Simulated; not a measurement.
# Cs2LiIrC6N6: ¹⁴N nuclear quadrupole resonance

Cell: a structure deposited in the COD, ions relaxed with PBE at fixed cell.

Space group Fm-3m (No. 225); a = 10.7200 Å.

| site | Wyckoff | site symmetry | x | y | z |
| --- | --- | --- | --- | --- | --- |
| Cs | 8c | -43m | 0.2500 | 0.2500 | 0.2500 |
| Li | 4b | m-3m | 0.5000 | 0.5000 | 0.5000 |
| Ir | 4a | m-3m | 0.0000 | 0.0000 | 0.0000 |
| C | 24e | 4m.m | 0.5000 | 0.5000 | 0.1875 |
| N | 24e | 4m.m | 0.5000 | 0.5000 | 0.2966 |

One atom of each set is listed; the run and its k-mesh use a cell of 16 atoms with edges of 7.58, 7.58, 7.58 Å.

The numbers come from a DFT calculation (r2SCAN, plane waves and PAW, scalar-relativistic, 500 eV cutoff, Γ-centred 6×6×6 k-points, Fermi–Dirac smearing 0.05 eV).

¹⁴N: I = 1, Q = 20.44 mb (year-2017 value). Static lattice, zero field.

(1) The simulated lines lie at 2.92 MHz. What are |C_Q|, η and |V_zz| at N?

Answers

(1) For I = 1 the lines are ν± = (3/4)|C_Q|(1 ± η/3) and ν₀ = |C_Q|η/2. Here |C_Q| = 3.90 MHz, η = 0.00 and |V_zz| = 7.89 × 10²¹ V/m². The calculation gives V_zz negative; the lines don't show the sign. The site has 1 C at 1.17 Å, 1 Li at 2.18 Å, angle 180°; also 1 Ir at 3.18 Å.

An axis of threefold or higher order runs through N, so V_zz lies along it and η is zero.

The largest force is 0.9 eV/Å, so the atoms aren't at the calculated equilibrium and relaxing them would move these values. The database entry as given showed forces above 3 eV/Å or a pressure above 30 GPa, though relaxing it moves no atom far.

The run took 31 s of wall time (31 s of CPU time) and 1.7 GiB at its peak, on 1 thread of Intel Xeon 6975P-C (Granite Rapids) (x86_64; 44 cores open to the job, memory cap 2.5 GiB, no GPU), a shared host with a load of 0.6 a core.
